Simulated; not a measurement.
**AlGaAs2 (zincblende [001] superlattice): a band-gap study from PBEsol to G0W0 at the band limit**

The study climbs from cheap functionals to G0W0 on AlGaAs2 (zincblende [001] superlattice) and then asks what each convergence step is worth.

Main program and level: unnamed code; density functionals, hybrids, G0W0, plane waves, PAW.

### 1. Set-up

The cell holds 16 atoms: 4 Ga, 8 As and 4 Al. Cell: a = 4.000 Å, b = 4.000 Å, c = 22.629 Å, α = 90.0°, β = 90.0°, γ = 90.0°. It derives from GaAs. Regions: GaAs, 8 atoms (4 Ga and 4 As); AlAs, 8 atoms (4 Al and 4 As). The structure's axis is c.

The start is a generated structure, not a measured one. The default PAW set here is soft_1. Its files were made with PBE; for other functionals the partial waves and projectors stay those of PBE.

### 2. Relaxing the structure

A relaxation at this level of theory: leftover forces would pass straight into the levels.

This step: DFT, PBEsol, plane waves, PAW.

The input, input.yaml:

```yaml
crystal:
  lattice:
    - [4.0002798379, 0.0, 0.0]
    - [0.0, 4.0002798379, 0.0]
    - [0.0, 0.0, 22.6290089107]
  atoms:
    - { symbol: Ga, position: [0.0, 0.0, 0.0312892196] }
    - { symbol: As, position: [0.5, 0.0, 0.0937107804] }
    - { symbol: Ga, position: [0.5, 0.5, 0.1561323413] }
    - { symbol: As, position: [0.0, 0.5, 0.2185539021] }
    - { symbol: Ga, position: [0.0, 0.0, 0.280975463] }
    - { symbol: As, position: [0.5, 0.0, 0.3433970239] }
    - { symbol: Ga, position: [0.5, 0.5, 0.4058185847] }
    - { symbol: As, position: [0.0, 0.5, 0.4682401456] }
    - { symbol: Al, position: [0.0, 0.0, 0.5306617064] }
    - { symbol: As, position: [0.5, 0.0, 0.5932401456] }
    - { symbol: Al, position: [0.5, 0.5, 0.6558185847] }
    - { symbol: As, position: [0.0, 0.5, 0.7183970239] }
    - { symbol: Al, position: [0.0, 0.0, 0.780975463] }
    - { symbol: As, position: [0.5, 0.0, 0.8435539021] }
    - { symbol: Al, position: [0.5, 0.5, 0.9061323413] }
    - { symbol: As, position: [0.0, 0.5, 0.9687107804] }
kpoints:
  mp_grid: { grid: [6, 6, 2] }
hamiltonian:
  xc: pbesol
  pseudopotentials: { kind: paw, paw: { folder: "./paw" } }
scf:
  occupations: { method: fermi_dirac, width: 0.02 }
relax:
  f_tol: 0.015
  max_steps: 100
  cell: {}
output:
  write_density: true
  write_potential: true
  elf: true
  volumetric_format: npy
```

Command:

```bash
$ dft run input.yaml --threads 3 --pin off --max-ram 92160MiB --backend cuda --events-out ev --progress --plain --runs-dir out --devices 1 --max-vram 13GiB
```

Numbers of over 12 decimals in the logs are rounded to 6 here.

What it wrote:

```text
Warning: <dir> the record states the generating functional pbe (its physics header spells it `PBE`), which answers neither for hamiltonian.xc's functional nor for the pbesol family's — results may be inconsistent (PPs are generated against a specific XC)
Warning: <dir> the record states the generating functional pbe (its physics header spells it `PBE`), which answers neither for hamiltonian.xc's functional nor for the pbesol family's — results may be inconsistent (PPs are generated against a specific XC)
Warning: <dir> the record states the generating functional pbe (its physics header spells it `PBE`), which answers neither for hamiltonian.xc's functional nor for the pbesol family's — results may be inconsistent (PPs are generated against a specific XC)
GPUs: using 1 of 1 available (devices: 1).
Engine: dft, x86_64-unknown-linux-gnu
Pseudopotentials: kind: paw
Pseudopotential: Ga, paw, valence charge 13, recommended cutoff 420 eV (normal), <dir>
Pseudopotential: As, paw, valence charge 15, recommended cutoff 420 eV (normal), <dir>
Pseudopotential: Al, paw, valence charge 3, recommended cutoff 420 eV (normal), <dir>
Functional definition: PBEsol
  exchange = pbesol_x
  correlation = pbesol_c
device memory: the entry about to start is reckoned to put 5.6 GiB on a device that reports 24.6 GiB free (of which the cap on the GPU budget leaves the run 13.0 GiB)
GPU FFT provider: cuFFT
GPU libraries: cuBLAS 13.8.2, cuFFT 12.4.0, cuSOLVER 12.3.4
Crystal: 16 atoms, lattice volume = 362.115 Å³
Basis set: ecut = 420 eV, 7091 PW (Γ), exchange–correlation on 54×54×320 points (8 copies of the dense FFT grid, shifted against one another)
Bands: 111, of which v1, the nominal top of the filled ones, is band 92 counted from 1 (91 counted from 0)
Symmetry: 4 space group operations
Space group: Pmm2 (ITA 25), of the structure as read, at distance tolerance 7.1e-5 Å
k-points: 32 of 72
Non-local potential: Ga, projectors of the file, l = 0: 2, l = 1: 2, l = 2: 3, l = 3: 1
Non-local potential: As, projectors of the file, l = 0: 2, l = 1: 2, l = 2: 3, l = 3: 1
Non-local potential: Al, projectors of the file, l = 0: 2, l = 1: 2, l = 2: 1
PAW form: soft (Blöchl's): semilocal exchange-correlation on the pseudo side does not see the compensation charge
PAW frozen core: Ga, regenerated for the run's functional, and the local potential with it (the file was generated under x = pbe(κ = 0.804, μ = 0.219515), c = pbe(β = 0.066725))
PAW frozen core: As, regenerated for the run's functional, and the local potential with it (the file was generated under x = pbe(κ = 0.804, μ = 0.219515), c = pbe(β = 0.066725))
[...]
E_local      = -33428.636938  (includes V_loc(G=0)·N_el)
  E_nonlocal   = -3463.380323
  E_hartree    = 18313.806826
  E_xc         = -960.780959
  E_vxc        = -931.590266  (∫ρ·V_xc dr)
  E_paw        = -25405.103162  (= ΣΔE_a)
  E_vpaw       = -2549.445009  (= ΣTr[D̂ρ^β])
  E_aug_tail   = -0.001055  (compensation charges beyond the density's cutoff)
  E_ewald      = -11970.326597
  E_core_change = 11.259914  (= ΣΔE_core)
  E_smearing   = -0.000000  (= −TS)
  E_closure    = -0.000000  (closes the sum)
  Σ components = -55581.219286   (vs F -55581.219286, Δ=0.00e0)
--- Forces (eV/Å), atoms counted from 1 ---
  atom   1  Ga     0.00000000     0.00000000     0.00041278
  atom   2  As     0.00000000     0.00000000    -0.00022189
  atom   3  Ga     0.00000000     0.00000000    -0.00002270
  atom   4  As     0.00000000     0.00000000     0.00001858
  atom   5  Ga     0.00000000     0.00000000     0.00012726
  atom   6  As     0.00000000     0.00000000     0.00025520
  atom   7  Ga     0.00000000     0.00000000    -0.00039476
  atom   8  As     0.00000000     0.00000000     0.00023421
[...]
atom  13  Al     0.00000000     0.00000000    -0.00003102
  atom  14  As     0.00000000     0.00000000    -0.00021159
  atom  15  Al     0.00000000     0.00000000    -0.00010391
  atom  16  As     0.00000000     0.00000000    -0.00022939
  max |Σ_I F_I| component: 1.24e-7 eV/Å
--- Stress (GPa, compression-positive) ---
       -0.000967       0.000000       0.000000
        0.000000      -0.001177       0.000000
        0.000000       0.000000       0.001506
  P = ⅓ Tr σ = -0.0002 GPa (-0.002 kbar)
--- Band table (eV; the first three rows and the last of 32) ---
  k-point 0: bands = [... 88 lower, 6.2671, 6.8589, 6.8844, 6.8845, 7.9053, 8.0916, 8.3488, 8.4784, ... 15 higher]
  k-point 1: bands = [... 88 lower, 6.5354, 6.5354, 6.8123, 6.8123, 8.0623, 8.3073, 8.3867, 8.6209, ... 15 higher]
  k-point 2: bands = [... 88 lower, 6.2806, 6.4385, 6.4927, 6.7938, 8.5285, 8.7970, 8.8764, 8.9189, ... 15 higher]
  k-point 31: bands = [... 88 lower, 4.2831, 4.3024, 4.3074, 4.3198, 8.2955, 8.3524, 8.6267, 8.6567, ... 15 higher]
--- Relaxed structure (3 steps of the walk, 3 accepted, 1 SCFs on fresh bases) ---
  F+E_penalty+E_count = -55581.21928604 eV   max|allowed force component| = 4.128e-4 eV/Å   (the final SCF, on the basis selected at the relaxed cell)
  cell:  # Å, volume = 364.0570 Å³
    - [4.012057, 0.0, 0.0]
    - [0.0, 4.012066, 0.0]
    - [0.0, 0.0, 22.616960]
  atoms:
    - { symbol: Ga, position: [0.0, 0.0, 0.031518] }
    - { symbol: As, position: [0.5, 0.0, 0.093848] }
    - { symbol: Ga, position: [0.5, 0.5, 0.156149] }
    - { symbol: As, position: [0.0, 0.5, 0.218474] }
    - { symbol: Ga, position: [0.0, 0.0, 0.280800] }
    - { symbol: As, position: [0.5, 0.0, 0.343102] }
    - { symbol: Ga, position: [0.5, 0.5, 0.405432] }
    - { symbol: As, position: [0.0, 0.5, 0.467975] }
    - { symbol: Al, position: [0.0, 0.0, 0.530449] }
    - { symbol: As, position: [0.5, 0.0, 0.593113] }
    - { symbol: Al, position: [0.5, 0.5, 0.655794] }
    - { symbol: As, position: [0.0, 0.5, 0.718477] }
    - { symbol: Al, position: [0.0, 0.0, 0.781159] }
    - { symbol: As, position: [0.5, 0.0, 0.843840] }
    - { symbol: Al, position: [0.5, 0.5, 0.906503] }
    - { symbol: As, position: [0.0, 0.5, 0.968977] }
[key lines of the parts left out:]
SCF converged after 6 iterations
Free energy (F): -55581.219286 eV
Fermi energy:    7.403557 eV
```

The job ended after 33 s (1 × NVIDIA H100 80GB HBM3 (shared by 6 runs) with 3 threads of AMD EPYC 7R13 (Zen 3), shared host; peak memory 1.1 GiB; 44 s of CPU time).

Relaxation path:

```csv
step,energy less that of the first step (eV),largest force component (eV/Å),pressure (GPa),volume (Å³)
1,0.0000,0.0325,0.39,362.11
2,-0.0028,0.0056,0.02,363.92
3,-0.0029,0.0004,0.00,364.06
4*,-0.0031,0.0004,0.00,364.06
```

Relaxation steps marked * repeat the geometry before them on a plane-wave basis chosen anew for their cell, so energy and pressure can jump there.

The run keeps the 4 symmetry operations that it works with, so distortions that break them were not tested.

| cell as run | before | after | change |
| --- | --- | --- | --- |
| a (Å) | 4.000 | 4.012 | +0.3 % |
| b (Å) | 4.000 | 4.012 | +0.3 % |
| c (Å) | 22.629 | 22.617 | -0.1 % |
| volume (Å³/atom) | 22.63 | 22.75 | +0.5 % |

### 3. PBEsol bands

Levels along a band path, at the cheap level, show where the edges lie and whether the meshes to come will hold them.

The input, input.yaml:

```yaml
crystal:
  lattice:
    - [4.0120568347, 0.0, 0.0]
    - [0.0, 4.0120657245, 0.0]
    - [0.0, 0.0, 22.6169602797]
  atoms:
    - { symbol: Ga, position: [0.0, 0.0, 0.0315181048] }
    - { symbol: As, position: [0.5, 0.0, 0.0938475488] }
    - { symbol: Ga, position: [0.5, 0.5, 0.1561486765] }
    - { symbol: As, position: [0.0, 0.5, 0.2184741997] }
    - { symbol: Ga, position: [0.0, 0.0, 0.2807996335] }
    - { symbol: As, position: [0.5, 0.0, 0.3431016581] }
    - { symbol: Ga, position: [0.5, 0.5, 0.4054318278] }
    - { symbol: As, position: [0.0, 0.5, 0.4679745625] }
    - { symbol: Al, position: [0.0, 0.0, 0.530448847] }
    - { symbol: As, position: [0.5, 0.0, 0.5931129802] }
    - { symbol: Al, position: [0.5, 0.5, 0.6557939602] }
    - { symbol: As, position: [0.0, 0.5, 0.718476722] }
    - { symbol: Al, position: [0.0, 0.0, 0.7811591182] }
    - { symbol: As, position: [0.5, 0.0, 0.8438399161] }
    - { symbol: Al, position: [0.5, 0.5, 0.906503132] }
    - { symbol: As, position: [0.0, 0.5, 0.9689765207] }
kpoints:
  mp_grid: { grid: [6, 6, 2] }
  band_path:
    path:
      - [[0.0, 0.0, 0.0], [0.5, 0.0, 0.0], [0.5, 0.5, 0.0], [0.0, 0.5, 0.0], [0.0, 0.0, 0.0], [0.0, 0.0, 0.5], [0.5, 0.0, 0.5], [0.5, 0.5, 0.5], [0.0, 0.5, 0.5], [0.0, 0.0, 0.5]]
      - [[0.5, 0.0, 0.0], [0.5, 0.0, 0.5]]
      - [[0.0, 0.5, 0.0], [0.0, 0.5, 0.5]]
      - [[0.5, 0.5, 0.0], [0.5, 0.5, 0.5]]
    npoints: 10
hamiltonian:
  xc: pbesol
  pseudopotentials: { kind: paw, paw: { folder: "./paw" } }
scf:
  occupations: { method: fermi_dirac, width: 0.02 }
  n_extra_bands: 9
output:
  eigenvalues: true
  forces: true
  stress: true
  write_density: true
  write_potential: true
  elf: true
  volumetric_format: npy
```

What it wrote:

```text
Warning: the atoms were moved onto the symmetric positions of the space group found under crystal.symmetry.tolerance 1.0e-5 (fractional; no operation is sought that the atoms, as they stand in a round, miss by more than twice it, and no atom is moved by as much as it), and the run uses the moved positions. Before a round's move an operation carried an atom to 5.92e-5 Å from where it should land, the largest such dist [...]
[...]
GPUs: using 1 of 1 available (devices: 1).
[...]
GPU FFT provider: cuFFT
GPU libraries: cuBLAS 13.8.2, cuFFT 12.4.0, cuSOLVER 12.3.4
Crystal: 16 atoms, lattice volume = 364.057 Å³
Basis set: ecut = 420 eV, 7107 PW (Γ), exchange–correlation on 54×54×320 points (8 copies of the dense FFT grid, shifted against one another)
Bands: 101, of which v1, the nominal top of the filled ones, is band 92 counted from 1 (91 counted from 0)
Symmetry: 8 space group operations
[...]
k-points: 20 of 72
[...]
GPU buffer pool allocated for 116640 grid points (all kernels)
[...]
SCF iter   1: F=—  HF=-55582.731940 eV  |F-HF|=—  |Δ(HF+E_count)|=         —  Δρ=4.13e-2  dr2=7.42e0  ethr=3.10e-3  ⟨swp⟩=6.0  Hψ=7566  notcnv=0
[...]
SCF iter  10: F=-55581.219286 eV  HF=-55581.219286 eV  |F-HF|=2.44e-8  |Δ(HF+E_count)|=   2.40e-8  Δρ=2.73e-6  dr2=2.55e-8  ethr=5.43e-11  ⟨swp⟩=16.4  Hψ=18948  notcnv=0
SCF 1 converged in 10 iterations: F = -55581.219286 eV  dr2 = 2.55e-8
[...]
NSCF: frozen V_eff on 124 k-points
SCF converged after 10 iterations
Free energy (F): -55581.219286 eV
[...]
Internal energy: -55581.219286 eV  (E = F + TS)
E sigma→0 (E₀):  -55581.219286 eV
Fermi energy:    7.403563 eV
[...]
--- Forces (eV/Å), atoms counted from 1 ---
  atom   1  Ga    -0.00000000     0.00000000     0.00040350
  atom   2  As     0.00000000     0.00000000    -0.00023843
  atom   3  Ga     0.00000000     0.00000000    -0.00007265
  atom   4  As     0.00000000     0.00000000     0.00000000
  atom   5  Ga    -0.00000000     0.00000000     0.00007265
  atom   6  As     0.00000000     0.00000000     0.00023843
  atom   7  Ga    -0.00000000     0.00000000    -0.00040350
  atom   8  As     0.00000000     0.00000000     0.00024607
  atom   9  Al     0.00000000     0.00000000     0.00009247
  atom  10  As     0.00000000     0.00000000     0.00018126
  atom  11  Al    -0.00000000     0.00000000     0.00002399
  atom  12  As    -0.00000000     0.00000000     0.00000000
  atom  13  Al    -0.00000000     0.00000000    -0.00002399
  atom  14  As    -0.00000000     0.00000000    -0.00018126
  atom  15  Al     0.00000000     0.00000000    -0.00009247
  atom  16  As     0.00000000     0.00000000    -0.00024607
  max |Σ_I F_I| component: 2.78e-28 eV/Å
--- Stress (GPa, compression-positive) ---
       -0.001053       0.000000       0.000000
        0.000000      -0.001053       0.000000
        0.000000       0.000000       0.001526
  P = ⅓ Tr σ = -0.0002 GPa (-0.002 kbar)
--- Band table (eV; the first three rows and the last of 20) ---
  k-point 0: bands = [... 88 lower, 6.2671, 6.8589, 6.8844, 6.8844, 7.9054, 8.0916, 8.3488, 8.4784, ... 5 higher]
  k-point 1: bands = [... 88 lower, 6.5354, 6.5354, 6.8123, 6.8123, 8.0623, 8.3073, 8.3867, 8.6209, ... 5 higher]
  k-point 2: bands = [... 88 lower, 6.2806, 6.4385, 6.4927, 6.7938, 8.5285, 8.7970, 8.8764, 8.9189, ... 5 higher]
  k-point 19: bands = [... 88 lower, 4.2831, 4.3024, 4.3074, 4.3199, 8.2955, 8.3523, 8.6267, 8.6567, ... 5 higher]
```

Wall time 22 s (1 × NVIDIA H100 80GB HBM3 (shared by 6 runs) with 3 threads); peak memory 1.3 GiB; 21 s of CPU time.

In the SCF lines HF is the Harris–Foulkes energy and dr2 the Hartree energy of the density residual, in eV; the loop may stop once dr2 is under the threshold and the program's other checks hold. Hψ counts applications of the Hamiltonian.

Numbers from this step:

| Item | Value |
| --- | --- |
| pressure | -1.94e-4 GPa |
| filled bands | 92 |
| gap | 1.021 eV |
| valence top at | Γ |
| conduction bottom at | Γ |
| least direct gap | 1.021 eV |

The gap is direct, at Γ.

Electronic bands along the path, in eV, zero at the top of the highest nominally filled band:

```csv
point,band 89,band 90,band 91,band 92,band 93,band 94,band 95,band 96
Γ,-0.62,-0.03,0.00,0.00,1.02,1.21,1.46,1.59
halfway,-0.62,-0.61,-0.59,-0.23,1.76,1.80,1.97,2.21
X,-1.01,-1.00,-1.00,-0.99,1.35,1.38,2.36,2.37
halfway,-1.86,-1.86,-1.77,-1.77,2.19,2.20,2.26,2.27
S,-2.46,-2.46,-2.45,-2.45,1.25,1.28,1.84,1.84
halfway,-1.86,-1.86,-1.77,-1.77,2.19,2.20,2.26,2.27
Y,-1.01,-1.00,-1.00,-0.99,1.35,1.38,2.36,2.37
halfway,-0.62,-0.61,-0.59,-0.23,1.76,1.80,1.97,2.21
Γ,-0.62,-0.03,0.00,0.00,1.02,1.21,1.46,1.59
halfway,-0.45,-0.23,-0.03,-0.03,1.16,1.25,1.47,1.63
Z,-0.35,-0.35,-0.07,-0.07,1.18,1.42,1.50,1.74
halfway,-0.82,-0.79,-0.46,-0.26,1.85,1.95,1.98,2.10
U,-1.04,-1.03,-1.00,-0.99,1.53,1.57,1.98,1.99
halfway,-1.80,-1.79,-1.76,-1.75,2.19,2.20,2.43,2.46
R,-2.60,-2.58,-2.58,-2.56,1.41,1.47,1.74,1.77
halfway,-1.80,-1.79,-1.76,-1.75,2.19,2.20,2.43,2.46
T,-1.04,-1.03,-1.00,-0.99,1.53,1.57,1.98,1.99
halfway,-0.82,-0.79,-0.46,-0.26,1.85,1.95,1.98,2.10
Z,-0.35,-0.35,-0.07,-0.07,1.18,1.42,1.50,1.74
jump to X,-1.01,-1.00,-1.00,-0.99,1.35,1.38,2.36,2.37
halfway,-1.05,-1.03,-1.00,-0.99,1.42,1.46,2.15,2.15
U,-1.04,-1.03,-1.00,-0.99,1.53,1.57,1.98,1.99
jump to Y,-1.01,-1.00,-1.00,-0.99,1.35,1.38,2.36,2.37
halfway,-1.05,-1.03,-1.00,-0.99,1.42,1.46,2.15,2.15
T,-1.04,-1.03,-1.00,-0.99,1.53,1.57,1.98,1.99
jump to S,-2.46,-2.46,-2.45,-2.45,1.25,1.28,1.84,1.84
```

ELF in the ca plane at fractional y = 0.000, with atoms of Ga and As and Al within 0.2 Å of it. It is the smooth field of the valence electrons, not physical close to the nuclei.

Ten even steps from '0' (0.01) to '9' (0.90), each cell a mean:
```
10012331000001221001332100001232011564200000
22124664200001222123565310000122137997531000
22358876520000122346876542000012379987654100
13687656652000012478755664100001378865566310
03675114663000001477412565200000267621267520
03675103663100001466301565200000267610267520
13676335653000001477533664100001378742466410
23578766541000012357876653000011379987665200
22246765310000122234776431000122259997642000
21013542100001221002353200000232004776310000
10102320000001220101231000001242050243100000
```
Columns run along c (16.0 Å, from fractional 0.00 to 0.71 of the cell), rows up along a (4.0 Å). Atoms in or near the plane, at fractional coordinates: Ga at (0.03, 0.00), As at (0.09, 0.50), Ga at (0.28, 0.00), As at (0.34, 0.50), Al at (0.53, 0.00), As at (0.59, 0.50).

Valence density in the ca plane at fractional y = 0.000, with atoms of Ga and As and Al within 0.2 Å of it. It is the smooth field of the valence electrons, not physical close to the nuclei.

Values in e/Å³, 6 rows by 16 columns, each cell a mean:
```
 6  2  0  0  0  0  8  0  0  0  0  0  0  0  0  0
 0  1  1  0  0  0  0  1  0  0  0  0  0  1  0  0
 0  3 14  0  0  0  0 10  6  0  0  0  0 15  1  0
 0  2  8  0  0  0  0  6  4  0  0  0  0  9  1  0
 0  1  0  0  0  0  1  0  0  0  0  0  0  0  0  0
13  3  0  0  0  1 15  1  0  0  0  0  0  0  0  0
```
Columns run along c (16.0 Å, from fractional 0.00 to 0.71 of the cell), rows up along a (4.0 Å). Atoms in or near the plane, at fractional coordinates: Ga at (0.03, 0.00), As at (0.09, 0.50), Ga at (0.28, 0.00), As at (0.34, 0.50), Al at (0.53, 0.00), As at (0.59, 0.50).

### 4. PBEsol+SOC

Spin-orbit coupling can split or shift the edges; a non-collinear run measures by how much.

This step: DFT, PBEsol with spin-orbit coupling, plane waves, PAW.

input.yaml, as its differences from that of step 3:

```diff
@@ -26,13 +26,20 @@
     path:
-      - [[0.0, 0.0, 0.0], [0.5, 0.0, 0.0], [0.5, 0.5, 0.0], [0.0, 0.5, 0.0], [0.0, 0.0, 0.0], [0.0, 0.0, 0.5], [0.5, 0.0, 0.5], [0.5, 0.5, 0.5], [0.0, 0.5, 0.5], [0.0, 0.0, 0.5]]
-      - [[0.5, 0.0, 0.0], [0.5, 0.0, 0.5]]
-      - [[0.0, 0.5, 0.0], [0.0, 0.5, 0.5]]
-      - [[0.5, 0.5, 0.0], [0.5, 0.5, 0.5]]
-    npoints: 10
+      - [0.0, 0.0, 0.0]
+      - [0.5, 0.0, 0.0]
+      - [0.5, 0.5, 0.0]
+      - [0.0, 0.5, 0.0]
+      - [0.0, 0.0, 0.5]
+      - [0.5, 0.0, 0.5]
+      - [0.5, 0.5, 0.5]
+      - [0.0, 0.5, 0.5]
+    npoints: 1
 hamiltonian:
   xc: pbesol
-  pseudopotentials: { kind: paw, paw: { folder: "./paw" } }
+  pseudopotentials: { kind: paw_fr, paw: { folder: "./paw" } }
 scf:
   occupations: { method: fermi_dirac, width: 0.02 }
-  n_extra_bands: 9
+  n_extra_bands: 18
+magnetization:
+  noncollinear: true
+  spin_orbit: true
 output:
@@ -41,5 +48 @@
   stress: true
-  write_density: true
-  write_potential: true
-  elf: true
-  volumetric_format: npy
```

What it wrote:

```text
[...]
GPUs: using 1 of 1 available (devices: 1).
[...]
non-collinear run that drives no moment, with spin-orbit: no starting moment large enough to seed its density (crystal.atoms[].spin), no starting occupations that ask for one, no magnetisation constraint and no magnetic field, so the semilocal B_xc is pinned to zero
[...]
k-point 0: bands = [... 180 lower, 6.9696, 6.9696, 6.9888, 6.9888, 7.9070, 7.9070, 8.0912, 8.0912, ... 14 higher]
  k-point 1: bands = [... 180 lower, 6.7479, 6.7479, 6.9123, 6.9123, 8.0618, 8.0618, 8.3096, 8.3096, ... 14 higher]
  k-point 2: bands = [... 180 lower, 6.5059, 6.5119, 6.8132, 6.8167, 8.5239, 8.5321, 8.7934, 8.8011, ... 14 higher]
  k-point 19: bands = [... 180 lower, 4.3514, 4.3514, 4.3594, 4.3594, 8.2944, 8.2944, 8.3515, 8.3515, ... 14 higher]
[key lines of the parts left out:]
SCF converged after 10 iterations
Magnetization: |M| = 0.0000 μB,  M = (+0.0000, +0.0000, +0.0000) μB
Free energy (F): -55582.493728 eV
Fermi energy:    7.451311 eV
P = ⅓ Tr σ = -0.0054 GPa (-0.054 kbar)
```

Run time: 32 s. Hardware: 1 × NVIDIA H100 80GB HBM3 (shared by 6 runs) with 3 threads; peak memory 1.5 GiB.

Numbers from this step:

- pressure: -0.005388 GPa
- gap: 0.9182 eV
- valence top at: Γ
- conduction bottom at: Γ
- least direct gap: 0.9182 eV

The gap stands −0.10 eV against PBEsol.

(Continued in part 2 of 2.)

[Paths, hosts, dates, memory and timing lines, banners, echoed tables and standing remarks are left out of the program output.]

[Logs are printed without paths, hosts, clocks, repeated set-up lines and the standing remarks that a program may print on its own settings, such as how far it seeks lower states.]

[Runs of the session that timed out or met a known fault of the program may be left out.]

[Cells called generated may have been cut or substituted from an entry of the Crystallography Open Database or the Materials Project.]

[Hosts, paths, dates, database ids (printed as entryN), source tags and the programs' standing remarks are cut or masked in the printed files.]
